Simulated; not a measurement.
**Si40H18 slab: levels of theory**

The task, for Si40H18 slab: compare levels of theory.

Method: DFT PBE, scalar-relativistic, plane waves, PAW, and further levels as typed in the inputs.

**1. Starting point**

It takes space group P1 (No. 1, triclinic). Conventional cell: a = 7.681 Å, b = 15.361 Å, c = 21.451 Å, α = 90.00°, β = 90.00°, γ = 90.00°. Si (site symmetry 1) has 3 Si at 2.35 to 2.39 Å as nearest neighbours. Si (site symmetry 1) has 3 Si at 2.34 to 2.35 Å as nearest neighbours. Si (site symmetry 1) has 3 Si at 2.34 to 2.39 Å as nearest neighbours. Si (site symmetry 1) has 3 Si at 2.34 Å as nearest neighbours. Only part of the 58 independent sites is listed.

Coordinates:

```
Si H
1.0
     7.68059    0.00000    0.00000
     0.00000   15.36119    0.00000
     0.00000    0.00000   21.45100
Si H
40 18
Direct
  0.07974 0.99961 0.65432
  0.13156 0.24950 0.61789
  0.08038 0.49951 0.65391
  0.13155 0.74974 0.61783
  0.36836 0.00028 0.61814
  0.41999 0.25011 0.65399
  0.36852 0.50014 0.61786
  0.41968 0.75034 0.65387
  0.01256 0.11698 0.58505
  0.01307 0.38214 0.58462
  0.01276 0.61710 0.58493
  0.01292 0.88238 0.58475
  0.48712 0.13269 0.58485
  0.48730 0.36758 0.58476
  0.48731 0.63277 0.58491
  0.48703 0.86778 0.58466
  0.24976 0.12507 0.51402
  0.25021 0.37503 0.51386
  0.25002 0.62507 0.51402
  0.24991 0.87512 0.51388
  0.74999 0.12493 0.52512
  0.75007 0.37494 0.52501
  0.75005 0.62496 0.52511
  0.75005 0.87501 0.52504
  0.24930 0.00015 0.45219
  0.25065 0.24999 0.45220
  0.24936 0.50009 0.45221
  0.25065 0.75007 0.45222
  0.74874 0.99998 0.45865
  0.75129 0.24993 0.45866
  0.74874 0.49998 0.45866
  0.75129 0.74999 0.45867
  0.00000 0.00000 0.39252
  0.00000 0.25000 0.39252
  0.00000 0.50000 0.39252
  0.00000 0.75000 0.39252
  0.50000 0.00000 0.39252
  0.50000 0.25000 0.39252
  0.50000 0.50000 0.39252
  0.50000 0.75000 0.39252
  0.00000 0.92449 0.34963
  0.00000 0.07551 0.34963
  0.00000 0.17449 0.34963
  0.00000 0.32551 0.34963
  0.00000 0.42449 0.34963
  0.00000 0.57551 0.34963
  0.00000 0.67449 0.34963
  0.00000 0.82551 0.34963
  0.50000 0.92449 0.34963
  0.50000 0.07551 0.34963
  0.50000 0.17449 0.34963
  0.50000 0.32551 0.34963
  0.50000 0.42449 0.34963
  0.50000 0.57551 0.34963
  0.50000 0.67449 0.34963
  0.50000 0.82551 0.34963
  0.64344 0.04628 0.75735
  0.58973 0.08644 0.75141
```

**2. Single point: Si40H18 slab, no spin**

A dipole layer in the vacuum cancels the field that periodic copies would set up if the slab's two faces differ.

Contents of input.yaml:

```yaml
crystal:
  lattice:
    - [7.680594, 0.0, 0.0]
    - [0.0, 15.361188, 0.0]
    - [0.0, 0.0, 21.451]
  atoms:
    - { symbol: Si, position: [0.079744, -0.000388, 0.654319] }
    - { symbol: Si, position: [0.131557, 0.249496, 0.617895] }
    - { symbol: Si, position: [0.080383, 0.499509, 0.653909] }
    - { symbol: Si, position: [0.131549, 0.749745, 0.617832] }
    - { symbol: Si, position: [0.36836, 0.000277, 0.61814] }
    - { symbol: Si, position: [0.419986, 0.25011, 0.653992] }
    - { symbol: Si, position: [0.368525, 0.500139, 0.617861] }
    - { symbol: Si, position: [0.419679, 0.750343, 0.653869] }
    - { symbol: Si, position: [0.012555, 0.116981, 0.58505] }
    - { symbol: Si, position: [0.013065, 0.382135, 0.584619] }
    - { symbol: Si, position: [0.012762, 0.6171, 0.584931] }
    - { symbol: Si, position: [0.012917, 0.882378, 0.584748] }
    - { symbol: Si, position: [0.487119, 0.132689, 0.584847] }
    - { symbol: Si, position: [0.487302, 0.367579, 0.584756] }
    - { symbol: Si, position: [0.487315, 0.63277, 0.584905] }
    - { symbol: Si, position: [0.487029, 0.86778, 0.584664] }
    - { symbol: Si, position: [0.249765, 0.125068, 0.514022] }
    - { symbol: Si, position: [0.250213, 0.375032, 0.513863] }
    - { symbol: Si, position: [0.250024, 0.625069, 0.514025] }
    - { symbol: Si, position: [0.249908, 0.87512, 0.513881] }
    - { symbol: Si, position: [0.749991, 0.124933, 0.525122] }
    - { symbol: Si, position: [0.750073, 0.374935, 0.525009] }
    - { symbol: Si, position: [0.750048, 0.624963, 0.525108] }
    - { symbol: Si, position: [0.750049, 0.875009, 0.525042] }
    - { symbol: Si, position: [0.249296, 0.000145, 0.452191] }
    - { symbol: Si, position: [0.250647, 0.249985, 0.452198] }
    - { symbol: Si, position: [0.249357, 0.50009, 0.452213] }
    - { symbol: Si, position: [0.250654, 0.750068, 0.452223] }
    - { symbol: Si, position: [0.74874, -1.5e-05, 0.458653] }
    - { symbol: Si, position: [0.751289, 0.249932, 0.458663] }
    - { symbol: Si, position: [0.748735, 0.499976, 0.45866] }
    - { symbol: Si, position: [0.751291, 0.749985, 0.458673] }
    - { symbol: Si, position: [0.0, 0.0, 0.392522] }
    - { symbol: Si, position: [0.0, 0.25, 0.392522] }
    - { symbol: Si, position: [0.0, 0.5, 0.392522] }
    - { symbol: Si, position: [0.0, 0.75, 0.392522] }
    - { symbol: Si, position: [0.5, 0.0, 0.392522] }
    - { symbol: Si, position: [0.5, 0.25, 0.392522] }
    - { symbol: Si, position: [0.5, 0.5, 0.392522] }
    - { symbol: Si, position: [0.5, 0.75, 0.392522] }
    - { symbol: H, position: [0.0, -0.075515, 0.349634] }
    - { symbol: H, position: [0.0, 0.075515, 0.349634] }
    - { symbol: H, position: [0.0, 0.174485, 0.349634] }
    - { symbol: H, position: [0.0, 0.325515, 0.349634] }
    - { symbol: H, position: [0.0, 0.424485, 0.349634] }
    - { symbol: H, position: [0.0, 0.575515, 0.349634] }
    - { symbol: H, position: [0.0, 0.674485, 0.349634] }
    - { symbol: H, position: [0.0, 0.825515, 0.349634] }
    - { symbol: H, position: [0.5, -0.075515, 0.349634] }
    - { symbol: H, position: [0.5, 0.075515, 0.349634] }
    - { symbol: H, position: [0.5, 0.174485, 0.349634] }
    - { symbol: H, position: [0.5, 0.325515, 0.349634] }
    - { symbol: H, position: [0.5, 0.424485, 0.349634] }
    - { symbol: H, position: [0.5, 0.575515, 0.349634] }
    - { symbol: H, position: [0.5, 0.674485, 0.349634] }
    - { symbol: H, position: [0.5, 0.825515, 0.349634] }
    - { symbol: H, position: [0.643439, 0.046277, 0.757345] }
    - { symbol: H, position: [0.589734, 0.086443, 0.751409] }
scf:
  occupations: { method: gaussian, width: 0.05 }
output:
  forces: true
hamiltonian:
  xc: pbe
kpoints:
  mp_grid: { grid: [4, 2, 1] }
efield:
  axis: 3
  dipole_correction: true
```

The run is started by

```bash
dft run input.yaml --threads 8 --pin off --max-ram 15360MiB --backend cpu --events-out ev --progress --plain --runs-dir out
```

Log, cut to the lines that bear on the results:

```text
Warning: RAYON_NUM_THREADS=8 ignored (pool sized by the plan → 8); use --threads N
[...]
Pseudopotentials: kind: paw
Pseudopotential: Si, paw, valence charge 4, recommended cutoff 420 eV (normal), Si.paw
Pseudopotential: H, paw, valence charge 1, recommended cutoff 420 eV (normal), H.paw
Functional definition: PBE
[...]
Crystal: 58 atoms, lattice volume = 2530.854 Å³
Basis set: ecut = 420 eV, 49425 PW (Γ), exchange–correlation on 108×216×288 points (8 copies of the dense FFT grid, shifted against one another)
Bands: 147, of which v1, the nominal top of the filled ones, is band 89 counted from 1 (88 counted from 0)
Symmetry: 1 space group operations
Space group: P1 (ITA 1), of the structure as read, at distance tolerance 1.4e-4 Å
k-points: 6 of 8 (time reversal used)
[...]
SCF iter   1: F=—  HF=-25705.005433 eV  |F-HF|=—  |Δ(HF+E_count)|=         —  Δρ=2.44e-3  dr2=6.93e-1  ethr=1.77e-3  p=-0.442 e·Å  D=-3.16e-2 V/Å  ΔV_dip=0.68 eV  dr2_dipole=1.74e-1  V_vac-E_F(+/−)=5.08/4.41 eV  ⟨swp⟩=7.5  Hψ=4851  notcnv=0  defer=179
[...]
SCF iter  10: F=-25704.926454 eV  HF=-25704.926454 eV  |F-HF|=1.05e-8  |Δ(HF+E_count)|=   3.54e-7  Δρ=8.05e-7  dr2=2.52e-8  ethr=5.62e-11  p=-0.183 e·Å  D=-1.31e-2 V/Å  ΔV_dip=0.28 eV  dr2_dipole=2.93e-10  V_vac-E_F(+/−)=5.04/4.75 eV  ⟨swp⟩=23.2  Hψ=7597  notcnv=0
[...]
SCF converged after 10 iterations
Free energy (F): -25704.926454 eV
[...]
E sigma→0 (E₀):  -25704.926454 eV
Entropy (-TS):   -0.000000 eV (-0.000 meV/atom)
Fermi energy:    -1.286997 eV
Dipole field:    D = -0.013103 V/Å  (p = -0.183263 e·Å, saw-weighted, corrected)
Work function:   Φ+ = 5.0353 eV   Φ− = 4.7543 eV
Levels:          The Fermi level and band energies are counted from a zero that moves with the ramp; work functions are not
[...]
--- Forces (eV/Å), atoms counted from 1 ---
  atom   1  Si    -0.05639666     0.00021184     0.08865734
  atom   2  Si    -0.06551982     0.00816486     0.01033360
  atom   3  Si    -0.06280253     0.00201330     0.09519334
  atom   4  Si    -0.06766060     0.00211244     0.00898573
  atom   5  Si     0.06607427    -0.00521185     0.01143535
  atom   6  Si     0.05739638    -0.00099883     0.09076187
  atom   7  Si     0.06723205     0.00064333     0.00863678
  atom   8  Si     0.06286292    -0.00034200     0.09615140
[...]
--- Band table (eV; the first three rows and the last of 6) ---
[...]
```

Wall time 26 s (8 threads of Intel Xeon 6975P-C (Granite Rapids), shared host); peak memory 6.8 GiB.

**3. Single point: LDA**

input.yaml: that of step 2 with these lines changed.

```diff
@@ -69,3 +69,3 @@
 hamiltonian:
-  xc: pbe
+  xc: lda
 kpoints:
```

The run is started by

```bash
dft run input.yaml --threads 8 --pin off --max-ram 15360MiB --backend cpu --events-out ev --progress --plain --runs-dir out
```

Log, cut to the lines that bear on the results:

```text
Warning: RAYON_NUM_THREADS=8 ignored (pool sized by the plan → 8); use --threads N
[...]
[... 3 set-up lines as earlier in the session ...]
Functional definition: SPW92
[...]
Crystal: 58 atoms, lattice volume = 2530.854 Å³
Basis set: ecut = 420 eV, 49425 PW (Γ)
Bands: 147, of which v1, the nominal top of the filled ones, is band 89 counted from 1 (88 counted from 0)
[... 2 set-up lines as earlier in the session ...]
k-points: 6 of 8 (time reversal used)
[...]
SCF converged after 10 iterations
Free energy (F): -24611.355929 eV
[...]
E sigma→0 (E₀):  -24611.355929 eV
Entropy (-TS):   -0.000001 eV (-0.000 meV/atom)
Fermi energy:    -1.464297 eV
Dipole field:    D = -0.013306 V/Å  (p = -0.186097 e·Å, saw-weighted, corrected)
Work function:   Φ+ = 5.2006 eV   Φ− = 4.9152 eV
Levels:          The Fermi level and band energies are counted from a zero that moves with the ramp; work functions are not
[...]
--- Forces (eV/Å), atoms counted from 1 ---
  atom   1  Si     0.04785778     0.00458346    -0.22863647
  atom   2  Si     0.00859760     0.00580255    -0.12373525
  atom   3  Si     0.05300206     0.00250427    -0.23054132
  atom   4  Si     0.00963750     0.00233842    -0.12595389
  atom   5  Si     0.00726990     0.00253531    -0.09671748
  atom   6  Si    -0.04574047    -0.01988117    -0.21671189
  atom   7  Si    -0.00967657     0.00021884    -0.12665812
  atom   8  Si    -0.05290881    -0.00015790    -0.22976091
[...]
--- Band table (eV; the first three rows and the last of 6) ---
[...]
```

Run time: 26 s. Hardware: 8 threads of Intel Xeon 6975P-C (Granite Rapids), shared host; peak memory 6.6 GiB.

**4. Single point: RPBE**

input.yaml: that of step 3 with these lines changed.

```diff
@@ -69,3 +69,3 @@
 hamiltonian:
-  xc: lda
+  xc: rpbe
 kpoints:
```

The run is started by

```bash
dft run input.yaml --threads 8 --pin off --max-ram 15360MiB --backend cpu --events-out ev --progress --plain --runs-dir out
```

Log, cut to the lines that bear on the results:

```text
[...]
SCF converged after 10 iterations
Free energy (F): -25831.641958 eV
[...]
E sigma→0 (E₀):  -25831.641958 eV
Fermi energy:    -1.207461 eV
Dipole field:    D = -0.013758 V/Å  (p = -0.192418 e·Å, saw-weighted, corrected)
Work function:   Φ+ = 4.9745 eV   Φ− = 4.6794 eV
Levels:          The Fermi level and band energies are counted from a zero that moves with the ramp; work functions are not
[...]
--- Forces (eV/Å), atoms counted from 1 ---
  atom   1  Si    -0.09778130    -0.00197685     0.22593181
  atom   2  Si    -0.08858769     0.00929267     0.06493612
  atom   3  Si    -0.11016087     0.00192385     0.23553378
  atom   4  Si    -0.09224120     0.00216762     0.06446697
  atom   5  Si     0.07973087    -0.00954441     0.04968602
  atom   6  Si     0.09757886     0.01063216     0.22023622
  atom   7  Si     0.09157716     0.00058391     0.06421383
  atom   8  Si     0.11024591    -0.00035806     0.23664995
[...]
--- Band table (eV; the first three rows and the last of 6) ---
[...]
```

Run time: 26 s. Hardware: 8 threads of Intel Xeon 6975P-C (Granite Rapids), shared host; peak memory 6.9 GiB.

**5. Single point: PBE+D3(BJ)**

input.yaml: that of step 4 with these lines changed.

```diff
@@ -69,3 +69,4 @@
 hamiltonian:
-  xc: rpbe
+  xc: pbe
+  dispersion: d3bj
 kpoints:
```

The run is started by

```bash
dft run input.yaml --threads 8 --pin off --max-ram 15360MiB --backend cpu --events-out ev --progress --plain --runs-dir out
```

Log, cut to the lines that bear on the results:

```text
[...]
SCF converged after 10 iterations
Free energy (F): -25714.994080 eV
[...]
E sigma→0 (E₀):  -25714.994080 eV
Entropy (-TS):   -0.000000 eV (-0.000 meV/atom)
Fermi energy:    -1.286997 eV
Dipole field:    D = -0.013103 V/Å  (p = -0.183263 e·Å, saw-weighted, corrected)
Work function:   Φ+ = 5.0353 eV   Φ− = 4.7543 eV
Levels:          The Fermi level and band energies are counted from a zero that moves with the ramp; work functions are not
[...]
--- Forces (eV/Å), atoms counted from 1 ---
  atom   1  Si    -0.10806355     0.00210888     0.02680809
  atom   2  Si    -0.21326017     0.01005586     0.13940929
  atom   3  Si    -0.10987341     0.00168753     0.02776120
  atom   4  Si    -0.21424205     0.00473253     0.13756732
  atom   5  Si     0.21946882    -0.00361680     0.14610402
  atom   6  Si     0.10879739    -0.00698112     0.02878977
  atom   7  Si     0.21353473    -0.00084337     0.13635563
  atom   8  Si     0.11030474     0.00101163     0.02931464
[...]
--- Band table (eV; the first three rows and the last of 6) ---
[...]
```

Run time: 26 s. Hardware: 8 threads of Intel Xeon 6975P-C (Granite Rapids), shared host; peak memory 6.9 GiB.

**6. Single point: r2SCAN**

input.yaml: that of step 5 with these lines changed.

```diff
@@ -69,4 +69,3 @@
 hamiltonian:
-  xc: pbe
-  dispersion: d3bj
+  xc: r2scan
 kpoints:
```

The run is started by

```bash
dft run input.yaml --threads 8 --pin off --max-ram 15360MiB --backend cpu --events-out ev --progress --plain --runs-dir out
```

Log, cut to the lines that bear on the results:

```text
Warning: RAYON_NUM_THREADS=8 ignored (pool sized by the plan → 8); use --threads N
[...]
[... 1 set-up line as earlier in the session ...]
Pseudopotential: Si, paw, valence charge 4, recommended cutoff 500 eV (meta_gga), Si.paw
Pseudopotential: H, paw, valence charge 1, recommended cutoff 500 eV (meta_gga), H.paw
Functional definition: r2SCAN
[...]
Crystal: 58 atoms, lattice volume = 2530.854 Å³
Basis set: ecut = 500 eV, 64127 PW (Γ), exchange–correlation on 240×480×640 points (64 copies of the dense FFT grid, shifted against one another)
Bands: 147, of which v1, the nominal top of the filled ones, is band 89 counted from 1 (88 counted from 0)
[... 2 set-up lines as earlier in the session ...]
k-points: 6 of 8 (time reversal used)
[...]
SCF converged after 10 iterations
Free energy (F): -25834.790602 eV
[...]
E sigma→0 (E₀):  -25834.790602 eV
Fermi energy:    -1.340228 eV
Dipole field:    D = -0.016035 V/Å  (p = -0.224271 e·Å, saw-weighted, corrected)
Work function:   Φ+ = 5.1418 eV   Φ− = 4.7978 eV
Levels:          The Fermi level and band energies are counted from a zero that moves with the ramp; work functions are not
[...]
--- Forces (eV/Å), atoms counted from 1 ---
  atom   1  Si     0.04245133     0.00150477    -0.11105359
  atom   2  Si    -0.08028038     0.00926248     0.06212729
  atom   3  Si     0.03126915     0.00383127    -0.10271001
  atom   4  Si    -0.08219537     0.00180743     0.06205244
  atom   5  Si     0.08346589    -0.00470012     0.06403273
  atom   6  Si    -0.03912417     0.00022735    -0.11011570
  atom   7  Si     0.08183820     0.00017434     0.06138064
  atom   8  Si    -0.03111580    -0.00174308    -0.10122177
[...]
--- Band table (eV; the first three rows and the last of 6) ---
[...]
```

Run time: 55 s. Hardware: 8 threads of Intel Xeon 6975P-C (Granite Rapids), shared host; peak memory 11 GiB.

**7. Single point: r2SCAN+rVV10**

input.yaml: that of step 6 with these lines changed.

```diff
@@ -70,2 +70,3 @@
   xc: r2scan
+  dispersion: rvv10
 kpoints:
```

The run is started by

```bash
dft run input.yaml --threads 8 --pin off --max-ram 15360MiB --backend cpu --events-out ev --progress --plain --runs-dir out
```

Log, cut to the lines that bear on the results:

```text
Warning: RAYON_NUM_THREADS=8 ignored (pool sized by the plan → 8); use --threads N
[...]
[... 3 set-up lines as earlier in the session ...]
Functional definition: r2SCAN+rVV10
[...]
Crystal: 58 atoms, lattice volume = 2530.854 Å³
Basis set: ecut = 500 eV, 64127 PW (Γ), exchange–correlation on 256×512×720 points (64 copies of the dense FFT grid, shifted against one another)
Bands: 147, of which v1, the nominal top of the filled ones, is band 89 counted from 1 (88 counted from 0)
[... 2 set-up lines as earlier in the session ...]
k-points: 6 of 8 (time reversal used)
[...]
rVV10 density: all electrons in the spheres
[...]
SCF converged after 10 iterations
Free energy (F): -25813.815082 eV
[...]
E sigma→0 (E₀):  -25813.815082 eV
Fermi energy:    -1.352399 eV
Dipole field:    D = -0.016472 V/Å  (p = -0.230381 e·Å, saw-weighted, corrected)
Work function:   Φ+ = 5.1641 eV   Φ− = 4.8108 eV
Levels:          The Fermi level and band energies are counted from a zero that moves with the ramp; work functions are not
[...]
--- Forces (eV/Å), atoms counted from 1 ---
  atom   1  Si     0.03531211     0.00193686    -0.11452163
  atom   2  Si    -0.08438428     0.00884856     0.05362874
  atom   3  Si     0.02514574     0.00356862    -0.10862806
  atom   4  Si    -0.08604327     0.00202248     0.05316050
  atom   5  Si     0.08870371    -0.00377566     0.05708595
  atom   6  Si    -0.03188108    -0.00103527    -0.11439069
  atom   7  Si     0.08559783     0.00009312     0.05227933
  atom   8  Si    -0.02479548    -0.00096504    -0.10678080
[...]
--- Band table (eV; the first three rows and the last of 6) ---
[...]
```

Wall time 2 min (8 threads of Intel Xeon 6975P-C (Granite Rapids), shared host); peak memory 10 GiB.

**8. Summary of results**

| step | level | energy (eV) | gap on the mesh (eV) | time |
| --- | --- | --- | --- | --- |
| 2 | PBE | -25704.926 | 0.36 | 26 s |
| 3 | LDA | -24611.356 | 0.31 | 26 s |
| 4 | RPBE | -25831.642 | 0.38 | 26 s |
| 5 | PBE+D3(BJ) | -25714.994 | 0.36 | 26 s |
| 6 | r2SCAN | -25834.791 | 0.49 | 55 s |
| 7 | r2SCAN+rVV10 | -25813.815 | 0.48 | 2 min |

Totals of different systems or levels have different zeros; only balanced differences at one level mean anything.

What this shows: The gap on the mesh runs from 0.31 eV with LDA to 0.49 eV with r2SCAN. The log warns that the dispersion term switches its coefficients with the atoms' coordination near these geometries, so kinks or extra dips may come from it and not from the bonding.

These are semilocal Kohn-Sham gaps, which aren't the measured quantity. Such gaps usually fall short of the measured ones.
